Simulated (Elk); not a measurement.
**Eigenvalues along a path: a virtual crystal with nuclear charges 27.07**

```
cell (Å)
  0.0000 1.7571 1.7571
  1.7571 0.0000 1.7571
  1.7571 1.7571 0.0000
atom  nuclear charge  fractional position
  1  27.07  0.0000 0.0000 0.0000
```

The cell is a prototype at a set volume, not relaxed; it needn't be the stable phase.

All numbers are PBEsol results (scalar-relativistic) from Elk 11.2.3 (with local patches), with a Γ-centred 19×19×19 k mesh, Fermi–Dirac smearing of 0.082 eV, R·Kmax = 7.5, lmax = 8, sphere radii Z=27.07 2.17 bohr, no spin polarisation. Methods: all-electron APW+lo with Dirac cores.

This run: fcc structure.

Fractional nuclear charges stand for the mean of neighbouring elements (virtual-crystal approximation).

Spin polarisation is left out, though a magnetic state may lie lower. Elk's basis wasn't converged run by run.

Path points, in fractions of the reciprocal vectors: Γ (0.000, 0.000, 0.000), X (0.500, 0.000, 0.500), U (0.625, 0.250, 0.625), K (0.375, 0.375, 0.750), L (0.500, 0.500, 0.500), W (0.500, 0.250, 0.750). The distance column jumps between branches of the path. Levels in eV from the Fermi level; bands 4 to 9, counted from the lowest band of the run. The gap is zero.

```
# k(1/Å) point b4 b5 b6 b7 b8 b9
0.000 Γ -8.94 -1.84 -1.84 -1.84 -0.55 -0.55
0.255 - -8.67 -1.95 -1.75 -1.75 -0.65 -0.51
0.511 - -7.89 -2.27 -1.50 -1.50 -0.93 -0.40
0.766 - -6.70 -2.70 -1.24 -1.09 -1.09 -0.24
1.022 - -5.41 -3.16 -1.24 -0.59 -0.59 -0.05
1.277 - -4.67 -3.56 -0.29 -0.07 -0.07 0.12
1.533 - -4.53 -3.82 0.25 0.35 0.35 1.49
1.788 X -4.56 -3.91 0.29 0.50 0.50 2.58
1.999 - -4.44 -3.84 0.00 0.20 0.48 3.28
2.209 - -4.16 -3.66 -0.84 -0.05 0.37 4.64
2.420 U -3.75 -3.41 -1.56 -0.38 0.19 6.26
3.515 K -3.75 -3.41 -1.56 -0.38 0.19 6.26
3.752 - -3.33 -3.15 -2.16 -0.73 -0.07 5.10
3.989 - -3.54 -2.66 -2.52 -0.98 -0.37 2.91
4.226 - -4.40 -2.65 -2.19 -1.10 -0.72 1.39
4.463 - -5.68 -2.58 -1.81 -1.07 -1.06 0.43
4.700 - -6.97 -2.37 -1.60 -1.37 -0.93 -0.18
4.937 - -8.03 -2.11 -1.62 -1.62 -0.76 -0.47
5.174 - -8.71 -1.92 -1.78 -1.77 -0.61 -0.54
5.411 Γ -8.94 -1.84 -1.84 -1.84 -0.55 -0.55
5.669 - -8.66 -1.92 -1.77 -1.77 -0.58 -0.58
5.927 - -7.87 -2.12 -1.63 -1.63 -0.60 -0.60
6.186 - -6.68 -2.27 -1.60 -1.60 -0.44 -0.44
6.444 - -5.47 -2.02 -1.70 -1.70 -0.12 -0.12
6.702 - -4.80 -1.83 -1.83 -1.02 0.18 0.18
6.960 L -4.66 -1.87 -1.87 -0.23 0.29 0.29
7.170 - -4.53 -1.98 -1.79 -0.93 0.28 1.20
7.381 - -4.17 -2.33 -1.59 -1.53 0.24 2.49
7.592 - -3.68 -2.80 -2.04 -1.17 0.20 3.93
7.803 - -3.21 -3.18 -2.36 -0.81 0.23 5.51
8.013 - -3.47 -2.80 -2.57 -0.66 0.40 7.16
8.224 W -3.56 -2.65 -2.65 -0.66 0.49 8.27
8.447 - -3.75 -3.21 -1.92 -0.47 0.51 6.45
8.671 - -4.12 -3.60 -1.05 -0.11 0.50 4.77
8.894 - -4.43 -3.84 -0.10 0.18 0.50 3.34
9.118 X -4.56 -3.91 0.29 0.50 0.50 2.58
```

Time and hardware: the Elk run behind this took 32 s of wall time on one thread of Arm Neoverse N1. Launch command: `OMP_NUM_THREADS=1 elk`. The host was shared with other jobs.
